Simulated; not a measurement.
Computed with DFT PBE, scalar-relativistic, plane waves, PAW. Settings: cutoff 420 eV, Γ-centred meshes spaced at most about 0.3 Å⁻¹, and about 0.25 Å⁻¹ or finer for metals (2π included), Gaussian smearing. Spin is collinear in cells that carry moments; the others ran without spin or lost their moments.

Temperature and zero-point effects are left out.

Task: Order these relaxed structures of WBr2F2 by energy, lowest first, with the energy over the lowest of them.
1.
(no moments)
```xyz
5
Lattice="-2.8013 2.8013 3.1445 2.8013 -2.8013 3.1445 2.8013 2.8013 -3.1445" Properties=species:S:1:pos:R:3 pbc="T T T"
W     0.0000    0.0000    0.0000
Br    0.0000    2.8013    1.5723
Br    2.8013    0.0000    1.5723
F     0.0000    0.0000    1.8455
F     0.0000    0.0000    4.4436
```

2.
(parallel moments up to 0.5 μB)
```xyz
5
Lattice="-1.5880 1.5880 7.6044 1.5880 -1.5880 7.6044 1.5880 1.5880 -7.6044" Properties=species:S:1:pos:R:3 pbc="T T T"
W     0.0000    0.0000    0.0000
Br    0.0000    0.0000    6.0006
Br    0.0000    0.0000    9.2081
F     0.0000    1.5880    3.8022
F     1.5880    0.0000    3.8022
```

Result: 1 (0 meV/atom), 2 (626 meV/atom). Forms: cell 1 I4/mmm; cell 2 I4/mmm. Counting Br or F atoms around W (for each partner element, those within 1.25 times its shortest distance or 1.15 times the sum of covalent radii, where it is the nearest in units of that sum or under 1.3; a plus sign parts groups by distance over the sum of covalent radii): cell 1 has W 2+8; cell 2 has W 8. Both come from invented guesses. The lowest form computed isn't among them: it has space group P-3m1 (No. 164), 19.7 Å³/atom and lies 8 meV/atom below the best shown.

No dispersion correction is applied, so the spacing and binding between layers, chains or molecules are poorly described (I4/mmm at 15.3 Å³/atom), and this can change margins and order among such cells. These runs have no spin–orbit coupling, which can matter for W. A magnetic state wasn't ruled out in cells without spin, among them I4/mmm at 19.7 Å³/atom. The magnetic state reached may not be the lowest. Cells relaxed within their symmetry can be saddle points. Some types were kept out of the candidates beforehand, so the set may lack a known form.
